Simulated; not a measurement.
## Is this Zn₂Cd₃O₅ stable against decomposition?

Theory: DFT PBE, scalar-relativistic, plane waves, PAW. All cells share a 420 eV cutoff and Γ-centred k meshes spaced at most about 0.3 Å⁻¹ (about 0.25 or finer for metals, 2π included). No spin polarisation.

The zero of energy is the elements' standard structures at the same level (O₂ as a molecule); no fitted shifts are applied.

Temperature and zero-point effects are left out.

The competitors are the elements and 7 reference phases of this chemical system (from databases or known types: CdO, CdO2, Zn3Cd, Zn5O12, ZnCdO2, ZnO, ZnO2), relaxed at the same level; other known phases may be missing.

The candidate was reached from: Zn and Cd ordered on zinc blende sites.

```cif
data_structure
_symmetry_space_group_name_H-M 'I-4m2'
_symmetry_Int_Tables_number 119
_cell_length_a 3.4537
_cell_length_b 3.4537
_cell_length_c 24.9735
_cell_angle_alpha 90.000
_cell_angle_beta 90.000
_cell_angle_gamma 90.000
_cell_volume 297.88
loop_
_atom_site_label
_atom_site_type_symbol
_atom_site_symmetry_multiplicity
_atom_site_Wyckoff_symbol
_atom_site_fract_x
_atom_site_fract_y
_atom_site_fract_z
_atom_site_occupancy
Zn1 Zn 4 e 0.50000 0.50000 0.09738 1
Cd1 Cd 2 a 0.00000 0.00000 0.00000 1
Cd2 Cd 4 e 0.00000 0.00000 0.19472 1
O1 O 4 f 0.00000 0.50000 0.13923 1
O2 O 2 d 0.50000 0.00000 0.25000 1
O3 O 4 f 0.50000 0.00000 0.44452 1
```

Task: Into what would it decompose?

Result: Its formation energy is -1.143 eV/atom. The lowest competing mixture at this composition is this:

```csv
phase,space group,source,share of atoms,ΔE_f (eV/atom)
CdO,Fm-3m (No. 225),textbook type,0.6000,-1.010
ZnO,P6_3mc (No. 186),COD,0.4000,-1.424
```

The mixture lies at -1.176 eV/atom, and the candidate lies 33 meV/atom above it (32 meV/atom from unrounded values). The candidate matches no cell in the subsets of the Crystallography Open Database and the Materials Project at hand. Such a margin is small enough for a metastable phase. Whether it is a true minimum wasn't tested by phonons.
